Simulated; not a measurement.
## Guessed and relaxed cells of GaI3

Recipe of this trial structure of GaI3: random cell by space group and Wyckoff sites (P6/mmm, No. 191). The dimensions are guesses.

start.cif

```cif
data_structure
_symmetry_space_group_name_H-M 'P 1'
_symmetry_Int_Tables_number 1
_cell_length_a 5.7734
_cell_length_b 5.7734
_cell_length_c 6.7519
_cell_angle_alpha 90.000
_cell_angle_beta 90.000
_cell_angle_gamma 120.000
_cell_volume 194.90
loop_
_atom_site_label
_atom_site_type_symbol
_atom_site_fract_x
_atom_site_fract_y
_atom_site_fract_z
_atom_site_occupancy
Ga1 Ga 0.00000 0.00000 0.50000 1
I1 I 0.50000 0.00000 0.00000 1
I2 I 0.00000 0.50000 0.00000 1
I3 I 0.50000 0.50000 0.00000 1
```

Theory: DFT PBE, scalar-relativistic, plane waves, PAW. Cutoff 420 eV, Gaussian smearing, Γ-centred meshes. Cell and atoms relax first on a coarse mesh and then on a finer one. In between, the cell is made exact in the group found at 0.06 Å. In metals the finer mesh still leaves noise of several meV/atom or more. The steps can't lower the symmetry of their start. No spin polarisation.

end.cif

```cif
data_structure
_symmetry_space_group_name_H-M 'P 1'
_symmetry_Int_Tables_number 1
_cell_length_a 6.7071
_cell_length_b 6.7071
_cell_length_c 4.3048
_cell_angle_alpha 90.000
_cell_angle_beta 90.000
_cell_angle_gamma 120.000
_cell_volume 167.71
loop_
_atom_site_label
_atom_site_type_symbol
_atom_site_fract_x
_atom_site_fract_y
_atom_site_fract_z
_atom_site_occupancy
Ga1 Ga 0.00000 0.00000 0.50000 1
I1 I 0.50000 0.00000 0.00000 1
I2 I 0.00000 0.50000 0.00000 1
I3 I 0.50000 0.50000 0.00000 1
```

The symmetry stays P6/mmm (No. 191). The volume per atom shrinks by 14.0 %, from 48.7 to 41.9 Å³. The shortest distance goes from 2.89 Å (I–I) to 3.35 Å (I–I). The ratio c/a of the conventional cell changes by a factor of 0.55. The energy falls by about 0.79 eV/atom (the start's value is from the coarse mesh).

```json
{
  "Volume per atom": "41.93 Å³",
  "Density": "4.46 g/cm³",
  "Formation energy": "+0.15 eV/atom",
  "Gap on the 12×12×10 mesh of the 4-atom cell": "0 eV (a metal)"
}
```

Formation energies are uncorrected and refer to the elements' standard structures at the same level. The separate elements lie lower, so it is unstable against them.

The last run used Gaussian smearing of 0.10 eV. No dispersion correction is applied, so the spacing and binding between layers, chains or molecules are poorly described. Spin–orbit coupling, which can matter for I, is left out. The reference form of I is held partly by dispersion forces, which this level lacks. Symmetry constrained the relaxation, so the result can be a saddle point. In all, the 3 runs took 7.9 min on 1 thread of Arm Neoverse N1 (shared host).
